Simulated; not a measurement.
**Kick test of a cell of LiBH4**

It was reached by relaxing an invented guess, and it needn't be the stable form of this composition.

The calculation used DFT PBE, scalar-relativistic, plane waves, PAW. Cutoff 420 eV; k points 8×8×8 on the computed 6-atom cell (Γ-centred); Gaussian smearing, width 0.02 eV; no spin polarisation.

The cell below (6 atoms, space group I-4m2 (No. 119)) is relaxed within its symmetry.

```yaml
crystal:
  lattice:
    - [-2.46541, 2.46541, 3.40530]
    - [2.46541, -2.46541, 3.40530]
    - [2.46541, 2.46541, -3.40530]
  atoms:
    - { symbol: Li, position: [0.75000, 0.25000, 0.50000] }
    - { symbol: B, position: [0.00000, 0.00000, 0.00000] }
    - { symbol: H, position: [0.89652, 0.09768, 0.20116] }
    - { symbol: H, position: [0.89652, 0.69536, 0.79884] }
    - { symbol: H, position: [0.90232, 0.10348, 0.79884] }
    - { symbol: H, position: [0.30464, 0.10348, 0.20116] }
```

For the test a repeat of it with 12 atoms (edges 4.87, 4.87, 6.97 Å) was strained at random (σ = 1.5 % a component), the atoms were moved at random (σ = 0.10 Å), and all was relaxed again on a coarse 4×4×2 mesh (in the run’s order of axes) with 0.10 eV smearing, with no symmetry imposed.

Question: Does it come back?

Answer: It doesn't return. The energy falls by 75 meV/atom on that mesh, the volume changes by -35.8 %, and the end has space group P1 (No. 1) at a loose tolerance. Relaxed again on a 6×6×4 mesh with 0.02 eV smearing, the new structure lies 75 meV/atom below the first (mesh in the axes of the run's cell; the cell below is made exact in the group named). Space group P1 (No. 1), triclinic, a = 4.238 Å, b = 4.303 Å, c = 5.757 Å, α = 93.6°, β = 90.7°, γ = 91.3°. Li on its first site has 6 H at 2.00–2.18 Å, 3 H at 2.31–2.45 Å and 4 B at 2.40–2.61 Å; around Li on its second site lie 6 H at 1.88–2.06 Å; B on its first site has 4 H at 1.22–1.23 Å, 2 Li at 2.40–2.45 Å and 1 Li at 2.61 Å; around H on its first site lie 1 B at 1.23 Å, 2 Li at 1.98–2.04 Å and 3 H at 1.98–2.01 Å; 8 more sites not described.

```
Li B H
1.0
     4.23813    0.00000    0.00000
    -0.10000    4.30232    0.00000
    -0.07382   -0.36223    5.74513
Li B H
2 2 8
Cartesian
  -0.0832 1.7614 4.3478
  1.8711 0.0301 1.4454
  4.1555 -0.2682 5.6247
  2.0689 1.8641 2.9951
  0.7668 1.0119 0.1319
  2.4412 2.8392 2.3652
  2.0161 2.1347 4.1871
  0.1363 3.4261 0.5865
  0.9754 1.4763 2.5982
  3.0919 0.5038 0.0498
  -0.0572 3.7622 4.4370
  2.9018 0.9777 2.8295
```

Wall time of the runs, where recorded: PBE single point (12 atoms), 4 s; PBE cell relaxation (3 runs, 6 to 12 atoms), 28 s to 2.3 min each. They ran on one thread of Arm Neoverse V1. Launch command: `dft run input.yaml --threads 1 --pin off --max-ram 2560MiB --backend cpu --events-out ev --progress --plain --runs-dir out`. This isn't a like-for-like benchmark. The hosts were shared with other jobs. The program was a development build.
